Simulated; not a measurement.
Here is an unrelaxed guess for YPtS.

```cif
data_structure
_symmetry_space_group_name_H-M 'P 1'
_symmetry_Int_Tables_number 1
_cell_length_a 5.1341
_cell_length_b 5.1341
_cell_length_c 6.4860
_cell_angle_alpha 90.000
_cell_angle_beta 90.000
_cell_angle_gamma 120.000
_cell_volume 148.06
loop_
_atom_site_label
_atom_site_type_symbol
_atom_site_fract_x
_atom_site_fract_y
_atom_site_fract_z
_atom_site_occupancy
Y1 Y 0.00000 0.00000 0.25000 1
Y2 Y 0.00000 0.00000 0.75000 1
Pt1 Pt 0.33333 0.66667 0.25000 1
Pt2 Pt 0.66667 0.33333 0.75000 1
S1 S 0.33333 0.66667 0.75000 1
S2 S 0.66667 0.33333 0.25000 1
```

All numbers below come from an electronic-structure code, DFT PBE, scalar-relativistic, plane waves, PAW. Settings: cutoff 420 eV, Γ-centred mesh 6×6×4 on the computed 6-atom cell, Gaussian smearing of 0.10 eV; no spin polarisation.

The zero of energy is the elements' standard structures at the same level; no fitted shifts are applied.

**Question.** How far from equilibrium is it?

**Answer.** The pressure is -8.1 GPa (the mean over three directions, positive in compression), the largest force is 0.00 eV/Å (symmetry fixes the atoms), and the energy is −0.23 eV/atom against the elements. The shortest distance is 2.96 Å.

**Question.** How much does it gain on relaxing, and where does it end?

**Answer.** Relaxing gains about 0.22 eV/atom (the start's value is from the coarse mesh, so the gain is rough) in 40 ionic steps and ends at −0.45 eV/atom on the finer mesh. The symmetry stays P6_3/mmc (No. 194). The volume per atom grows by 80.1 %, from 24.7 to 44.4 Å³. The shortest distance goes from 2.96 Å (Pt–S, Y–Pt and Y–S) to 2.76 Å (Pt–S, Y–Pt and Y–S). The ratio c/a of the conventional cell changes by a factor of 2.22. Conventional cell: a = 4.788 Å, c = 13.428 Å. Around Y lie 3 Pt at 2.76 Å and 3 S at 2.76 Å; around Pt lie 3 S at 2.76 Å and 3 Y at 2.76 Å; S has 3 Pt at 2.76 Å and 3 Y at 2.76 Å.

The last run used a 12×12×4 mesh (in the run's order of axes) for its 6-atom cell and Gaussian smearing of 0.10 eV. Weakly bound directions are ill-defined at this level, which has no dispersion term. These runs have no spin–orbit coupling, which can matter for Pt. The reference form of S is held partly by dispersion forces, which this level lacks. The relaxation can't lower the symmetry of the start. A structure relaxed within its symmetry needn't be a true minimum.

Wall times with 6 atoms in the input, where recorded: PBE single point (3 runs), 1.9 to 8.9 s each; PBE cell relaxation (3 runs), 28 s to 2.5 min each. They ran on one thread of AMD EPYC 9R45 (Zen 5). Launch command: `dft run input.yaml --threads 1 --pin off --max-ram 2560MiB --backend cpu --events-out ev --progress --plain --runs-dir out`. Each time covers all that its run computed. The hosts were shared, and the program was a development build.
